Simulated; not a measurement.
# Te2Os: single point with PBE+U

The system is Te2Os.

```
CELL_PARAMETERS angstrom
2.05698 1.18760 6.21903
-2.05698 1.18760 6.21903
0.00000 -2.37520 6.21903
ATOMIC_POSITIONS crystal
Os 0.00000 0.00000 0.00000
Te 0.25200 0.25200 0.25200
Te 0.74800 0.74800 0.74800
```

The cell was built by a generator and needn't be a form met in nature.

```json
{
 "Program": "unnamed code",
 "Task": "single point",
 "Functional": "PBE",
 "Potentials or basis": "all-electron LAPW, scalar-relativistic",
 "Cutoff": "232 eV (chosen from the basis error)",
 "Basis error allowed": "0.002 eV/atom",
 "k mesh": "5 × 5 × 5",
 "Occupations": "gaussian, width 0.05 eV",
 "Spin": "collinear spin, random start",
 "Starting moments": "[0.72, 0.0, 0.0] μB",
 "Hubbard terms": "Os d U = 5 eV"
}
```

```json
{"Pressure": "-2.5 GPa", "Largest force": "0.502 eV/Å", "Band gap on the k mesh": "none (metal or under the smearing width)", "Net moment": "2.02 μB per cell", "Absolute moment": "2.50 μB per cell", "Site moments": "Os +2.06; Te -0.09 μB"}
```

Forces in eV/Å, atoms in the order of the input:
```
Os   0.000  0.000  0.000
Te   0.022  0.013  0.501
Te  -0.022 -0.013 -0.501
```

Stress tensor (GPa, compression positive):
```
-2.95  0.08 -0.01
 0.08 -3.04  0.00
-0.01  0.00 -1.37
```

Levels at points of the mesh, in eV from the Fermi level:
Spin up:
| k point | band 43 | band 44 | band 45 | band 46 | band 47 | band 48 |
| --- | --- | --- | --- | --- | --- | --- |
| (0.00, 0.00, 0.00) | -0.15 | -0.15 | 0.57 | 1.74 | 1.74 | 3.55 |
Spin down:
```
           k point  band 40  band 41  band 42  band 43  band 44  band 45  band 46  band 47
(0.00, 0.00, 0.00)    -2.90    -0.21    -0.20     0.39     0.45     1.43     2.36     2.76
```

Wall time 3.3 min on 2 threads of AMD EPYC 9R45 96-Core Processor (Zen 5), with other jobs on the host, peak memory 2 GiB.

Caveat: the k mesh is thin for a metal, which can move the energy by tens of meV per atom; U is the effective U less J, on atomic orbitals that reach past the spheres; the U is typed as a test and isn't derived for this compound. The state reached can hang on the start; a lower one may exist.
